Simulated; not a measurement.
Harmonic thermodynamics of TaGe$_{2}$

Method: DFT PBE, scalar-relativistic, plane waves, PAW. Cutoff 420 eV, 6×6×6 k-points (Γ-centred), Gaussian smearing of 0.10 eV. No spin polarisation. Phonons by linear response, acoustic sum rule imposed.

Relaxed structure:
Space group P6_222 (No. 180). a = 5.008 Å, b = 5.008 Å, c = 6.798 Å, α = 90.00°, β = 90.00°, γ = 120.00°
| atom | site | symmetry | x | y | z |
| --- | --- | --- | --- | --- | --- |
| Ta | 3d | 222 | 0.5000 | 0.0000 | 0.5000 |
| Ge | 6j | ..2 | 0.1642 | 0.3284 | 0.5000 |

The cell was found from a proposed guess, not taken from experiment. In a metal, frequencies and elastic constants depend on the k mesh and the smearing, soft modes and shear constants most. Spin–orbit coupling is left out, which matters for heavy elements. The q mesh is coarse, so values between its points are rough.

Force constants from linear response on a 2×2×1 q mesh, interpolated to a fine mesh.

Phonon density of states, in bins of 5 cm⁻¹:
```tsv
bin centre (cm⁻¹)	share of modes (%)
2.5	0.0
7.5	0.0
12.5	0.0
17.5	0.0
22.5	0.0
27.5	0.1
32.5	0.1
37.5	0.1
42.5	0.2
47.5	0.2
52.5	0.3
57.5	0.3
62.5	0.4
67.5	0.5
72.5	0.7
77.5	1.0
82.5	1.5
87.5	1.5
92.5	1.8
97.5	2.0
102.5	3.6
107.5	4.9
112.5	3.1
117.5	5.4
122.5	4.3
127.5	4.3
132.5	4.7
137.5	2.4
142.5	2.9
147.5	2.8
152.5	4.5
157.5	2.0
162.5	3.3
167.5	2.9
172.5	2.0
177.5	3.0
182.5	1.2
187.5	1.7
192.5	1.3
197.5	2.2
202.5	2.3
207.5	1.8
212.5	1.2
217.5	3.5
222.5	3.1
227.5	4.9
232.5	3.9
237.5	2.3
242.5	0.8
247.5	0.9
252.5	1.2
257.5	0.6
262.5	0.2
```

Problem. Give the zero-point energy per atom.

Solution. 29.3 meV.

Problem. How large are the vibrational entropy and heat capacity at 300 K?

Solution. S = 4.09 k_B and C_V = 2.85 k_B per atom, 95 % of the Dulong–Petit value.

Problem. Tabulate them against temperature.

Solution.
```tsv
T (K)	F_vib (meV/atom)	S (k_B/atom)	C_V (k_B/atom)
100	25.5	1.32	1.98
200	6.5	2.97	2.68
300	-24.1	4.09	2.85
400	-63.1	4.92	2.91
500	-108.4	5.57	2.94
600	-158.8	6.11	2.96
700	-213.5	6.57	2.97
800	-271.8	6.97	2.98
900	-333.4	7.32	2.98
1000	-397.8	7.63	2.99
```

Timing: the PBE phonon run behind this took 12 min of wall time on 3 threads of Arm Neoverse V2, with a peak memory of 3.1 GiB. Launch command: `dft run input.yaml --threads 3 --pin off --max-ram 7680MiB --backend cpu --events-out ev --progress --plain --runs-dir out`. The host was shared, so the time is rough. The program was a development build.
